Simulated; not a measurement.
Theory: DFT PBE, scalar-relativistic, plane waves, PAW. All cells share a 420 eV cutoff and Γ-centred k meshes spaced at most about 0.3 Å⁻¹ (about 0.25 or finer for metals, 2π included). No spin polarisation.

Temperature and zero-point effects are left out.

Question: Order these relaxed structures of Sb₂TeO₄ by energy, lowest first, with the energy over the lowest of them.
A.

```
CELL_PARAMETERS angstrom
4.61293 -1.97031 0.00000
4.61293 1.97031 0.00000
-2.70963 0.00000 7.44519
ATOMIC_POSITIONS crystal
Sb 0.78831 0.78831 0.34247
Sb 0.21169 0.21169 0.65753
Te 0.00000 0.00000 0.00000
O 0.76403 0.76403 0.59694
O 0.23597 0.23597 0.40305
O 0.56816 0.56816 0.17689
O 0.43184 0.43184 0.82310
```

B.

```
CELL_PARAMETERS angstrom
3.37455 0.00000 0.00000
-1.68727 2.92244 0.00000
0.00000 0.00000 15.95134
ATOMIC_POSITIONS crystal
Sb 0.33333 0.66667 0.30843
Sb 0.66667 0.33333 0.69157
Te 0.00000 0.00000 0.00000
O 0.00000 0.00000 0.37001
O 0.66667 0.33333 0.24741
O 0.00000 0.00000 0.62999
O 0.33333 0.66667 0.75259
```

C.

```
CELL_PARAMETERS angstrom
3.32114 1.91746 3.90471
-3.32114 1.91746 3.90471
0.00000 -3.83492 3.90471
ATOMIC_POSITIONS crystal
Sb 0.66709 0.66709 0.66709
Sb 0.33291 0.33291 0.33291
Te 0.00000 0.00000 0.00000
O 0.50000 0.50000 0.50000
O 0.33467 0.66533 0.00000
O 0.00000 0.33467 0.66533
O 0.66533 0.00000 0.33467
```

Answer: A (0 meV/atom), C (189 meV/atom), B (230 meV/atom). Forms: A C2/m; C R32; B P-3m1. Counting O atoms around Sb and Te (those within 1.25 times the shortest such distance or 1.15 times the sum of covalent radii, 1.27 where that leaves under three; a plus sign parts nearer from farther groups; the shortest distance is added where it exceeds 1.18 times the sum of covalent radii): A has Sb 4, Te 4; C has Sb 1+3, Te 3; B has Sb 6, Te 6 from 4.4 Å. All come from invented guesses. The lowest form computed isn't among them: it has space group C2/m (No. 12), 19.1 Å³/atom and lies 12 meV/atom below the best shown.

No dispersion correction is applied, so the spacing and binding between layers, chains or molecules are poorly described (C2/m, P-3m1), and this can change margins and order among such cells. These runs have no spin–orbit coupling, which can matter for Sb and Te. Cells relaxed within their symmetry can be saddle points. Some candidate types were left out of the draw beforehand, so a known form may be missing.
